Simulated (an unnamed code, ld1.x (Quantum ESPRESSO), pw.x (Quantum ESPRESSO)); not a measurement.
# From atom to crystal: TM potential for Mg

Mg, norm-conserving Troullier–Martins (Kleinman–Bylander form), made with ld1.x (Quantum ESPRESSO) 7.5 (PBEsol, scalar-relativistic). Core [Ne], reference 3s1.75 3p0.25. Waves: 3p (bound): rc 2.40 bohr; 3d channel at -0.2 Ry: rc 2.85 bohr; 3s (bound): rc 2.80 bohr. Local part: the s channel. Core correction: none.

Crystal test: fcc Mg in pw.x 7.5, no spin, 13³ k-points, Fermi–Dirac smearing 0.01 Ry, cutoffs 35/140 Ry. The reference is all-electron LAPW (unnamed code) with the same functional, mesh and smearing; V0 and B0 come from Birch–Murnaghan fits to the pressures at five volumes. Errors are pseudo minus all-electron; Δ is the rms difference of the E(V) curves that follow from these fits, minima aligned, over ±6 % about the mean V0. Mesh and smearing are coarse, so the numbers serve the comparison and aren't converged zero-temperature values; the lattice is a test structure that the element need not adopt.

```json
{"V (Å³/atom)": "21.593", "P all-electron (GPa)": "2.02", "P pseudo (GPa)": "1.25"}
{"V (Å³/atom)": "22.161", "P all-electron (GPa)": "0.93", "P pseudo (GPa)": "0.23"}
{"V (Å³/atom)": "22.729", "P all-electron (GPa)": "-0.03", "P pseudo (GPa)": "-0.68"}
{"V (Å³/atom)": "23.297", "P all-electron (GPa)": "-0.89", "P pseudo (GPa)": "-1.47"}
{"V (Å³/atom)": "23.865", "P all-electron (GPa)": "-1.64", "P pseudo (GPa)": "-2.17"}
```

All-electron: a0 = 4.495 Å (V0 = 22.71 Å³/atom), B0 = 36.4 GPa.

Pseudopotential: mean pressure error (GPa): -0.65; a0 (Å): 4.468; a0 error (%): -0.61; B0 error (%): +0.4; Δ (meV/atom): 3.3. This is a poor potential for the solid.

Task: At the middle volume, how do free energy and pressure move when the wave cutoff is lowered (ecutrho kept at four times it)?

Result:

| cutoff (Ry) | shift of F (meV/atom) | shift of P (GPa) |
| --- | --- | --- |
| 16 | +4.2 | -0.08 |
| 21 | +1.0 | -0.02 |
| 28 | +0.4 | -0.00 |

The run at the middle volume (84 k-points, 5 iterations) took about 2.8 s on one core of a shared host (Neoverse-V2, 96 threads, 742 GiB, load 18).
